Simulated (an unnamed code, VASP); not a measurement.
# RuS2, level by level in two programs

```xyz
3
Lattice="3.5212 0.0000 0.0000 -1.7606 3.0494 0.0000 0.0000 0.0000 5.6804" Properties=species:S:1:pos:R:3 pbc="T T T"
Ru    0.0000    0.0000    0.0000
S     0.0000    2.0330    1.4315
S     1.7606    1.0165    4.2489
```

The cell comes from a database or a generator and needn't be the stable form of this composition.

Single points on this cell with VASP 6.6.1 and the unnamed code. Each row is one pair of runs. Alike in all rows: k mesh: 6 × 6 × 4; smearing: gaussian, width 0.05 eV; VASP's potentials, cutoff: VASP PAW PBE potentials, release 64 (Ru_pv, S), 520 eV.

```tsv
level	spin	unnamed code's potentials, cutoff	gap on the k mesh at the Fermi level (eV), VASP	gap on the k mesh at the Fermi level (eV), the unnamed code	pressure (GPa), VASP	pressure (GPa), the unnamed code	largest component of the traceless stress (GPa), VASP	largest component of the traceless stress (GPa), the unnamed code
PBEsol+U (Ru d U = 3 eV)	collinear, ferromagnetic start	unnamed-code PAW, 420 eV	none	none	-2.7	-2.5	1.77	1.58
PBEsol+U (Ru d U = 2 eV)	collinear, random start	unnamed-code PAW, 420 eV	none	none	-14.1	-14.5	1.80	1.22
r2SCAN	collinear, ferromagnetic start	unnamed-code PAW, 500 eV	none	none	-12.2	-12.2	1.61	1.55
r2SCAN	collinear, random start	unnamed-code PAW, 500 eV	none	none	-12.2	-12.2	1.61	1.55
```

Pressure (GPa): the two programs differ by at most 0.41; largest component of the traceless stress (GPa): the two programs differ by at most 0.574.

A gap of «none» marks a metal or a gap that the smearing closes.

Caveats: the total moment is fixed, so each spin has its own Fermi level (some rows); the moment is held away from its start (VASP); the PAW data sets were made with another functional, which shifts forces and pressure a little (VASP); the magnetic or orbital state may not be the lowest (unnamed code); the PAW data sets come from PBE, with cores solved anew for the run's functional, which leaves a small shift of forces and pressure (unnamed code); the thresholds are loose for stress (unnamed code); forces of over 1 eV/Å show positions far from the minimum, so gaps and moduli don't describe the material at rest (unnamed code).

Wall times: r2SCAN single point in the unnamed code (2 runs), 10 s each on 2 threads; PBEsol+U single point in the unnamed code (2 runs), 26 to 42 s each on 2 threads. They ran on various AMD EPYC, Arm Neoverse and Intel Xeon processors. The times give a sense of scale, and aren't a controlled comparison. The hosts were shared with other jobs. The unnamed code was a development build.
